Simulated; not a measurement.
Consider a crystal of Ga2Te2Pd in space group Immm (No. 71), with Ga on 4j; Te on 4h; Pd on 2a. This trial cell of Ga2Te2Pd was written down by chemical analogy.

Computed with DFT PBE, scalar-relativistic, plane waves, PAW. Cutoff 420 eV, Γ-centred mesh, Gaussian smearing, no spin polarisation.

The zero of energy is the elements' standard structures at the same level; no fitted shifts are applied.

Question: Which cell and coordinates does it relax to?

Answer:

Space group Immm (No. 71). a = 3.920 Å, b = 7.791 Å, c = 7.984 Å, α = 90.00°, β = 90.00°, γ = 90.00°
```csv
atom,site,symmetry,x,y,z
Ga,4j,mm2,0.5000,0.0000,0.7040
Te,4h,m2m,0.0000,0.2570,0.5000
Pd,2a,mmm,0.0000,0.0000,0.0000
```

Ga has 2 Te at 3.03 Å, 2 Pd at 3.07 Å, 4 Te at 3.24 Å and 1 Ga at 3.26 Å; Te has 2 Pd at 2.73 Å, 2 Ga at 3.03 Å and 4 Ga at 3.24 Å; Pd is surrounded by 4 Te at 2.73 Å and 4 Ga at 3.07 Å. Another local minimum with the same sites may exist.

Question: And its energy and gap?

Answer: The formation energy is −0.15 eV/atom and the gap on the 10×10×10 mesh of the 5-atom cell is 0 eV (a metal).

The last run used Gaussian smearing of 0.10 eV. Spin–orbit coupling, which can matter for Te, is left out. The reference form of Te is held partly by dispersion forces, which this level lacks. Symmetry constrained the relaxation, so the result can be a saddle point. Another cell of the same search, in Cmmm, lies 67 meV/atom lower, so this cell isn't the stable form at this level.

Wall time of the runs with 5 atoms in the input, where recorded: PBE single point, 32 s; PBE cell relaxation (3 runs), 38 s to 2.4 min each. They ran on one thread of Intel Xeon Platinum 8488C (Sapphire Rapids). Launch command: `dft run input.yaml --threads 1 --pin off --max-ram 2560MiB --backend cpu --events-out ev --progress --plain --runs-dir out`. This isn't a like-for-like benchmark. The hosts were shared, so the times are rough. The program was a development build.
